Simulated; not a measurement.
The calculation used DFT PBE, scalar-relativistic, plane waves, PAW. Settings: cutoff 420 eV, Γ-centred meshes spaced at most about 0.3 Å⁻¹, and about 0.25 Å⁻¹ or finer for metals (2π included), Gaussian smearing. No spin polarisation.

The zero of energy is the elements' standard structures at the same level (O₂ as a molecule); no fitted shifts are applied.

All energies are static (0 K, no zero-point motion). Larger cells and other orderings weren't all tried, so the list isn't exhaustive. No dispersion correction is applied, so the spacing and binding between layers, chains or molecules are poorly described. Kohn–Sham gaps at this level usually fall short of measured ones.

A search for CaBe2O3 gave 7 distinct relaxed structures. Coordination counts O atoms around Be and Ca (those within 1.25 times the shortest such distance or 1.15 times the sum of covalent radii; the shortest distance is added where it is long for a bond). Cells relaxed within their symmetry can be saddle points.

**Question.** What is the best candidate for CaBe2O3?

**Answer.** The one with space group P4mm (No. 99), reached from: Zr2As3S type (P4mm). It has a = 3.344 Å, c = 6.492 Å, 12.1 Å³/atom, a gap of 1.45 eV on the mesh. Around Ca lie 4 O at 2.37 Å, 1 Be at 2.63 Å and 4 O at 2.90 Å; Be on its first site is surrounded by 5 O at 1.74–1.79 Å; Be on its second site is surrounded by 4 O at 1.69 Å, 4 Be at 2.48 Å and 1 Ca at 2.63 Å; O on a site of symmetry 2mm is surrounded by 4 Be at 1.69–1.74 Å; 1 more site not described. Its energy over the elements is −2.293 eV/atom. Whether it is stable depends on the other phases of the system, which aren't compared here. An observed structure of this formula, if there is one, may be missing.

```cif
data_structure
_symmetry_space_group_name_H-M 'P 1'
_symmetry_Int_Tables_number 1
_cell_length_a 3.3439
_cell_length_b 3.3439
_cell_length_c 6.4923
_cell_angle_alpha 90.000
_cell_angle_beta 90.000
_cell_angle_gamma 90.000
_cell_volume 72.59
loop_
_atom_site_label
_atom_site_type_symbol
_atom_site_fract_x
_atom_site_fract_y
_atom_site_fract_z
_atom_site_occupancy
Ca1 Ca 0.00000 0.00000 0.59397 1
Be1 Be 0.50000 0.50000 0.88374 1
Be2 Be 0.00000 0.00000 0.99833 1
O1 O 0.50000 0.00000 0.95821 1
O2 O 0.00000 0.50000 0.95821 1
O3 O 0.50000 0.50000 0.60755 1
```

**Question.** How much higher is the R-3m structure with 15.5 Å³/atom and coordination Ca 6, Be 3 (reached from: random cell)?

**Answer.** 56 meV/atom. Its gap on the mesh is 0.75 eV.

**Question.** How much higher is the P-6m2 structure with 14.3 Å³/atom and coordination Ca 3, Be 6 from 2.3 Å (reached from: Ce2Si3Ni type (P-6m2))?

**Answer.** 2.18 eV/atom. It has no gap on its mesh.
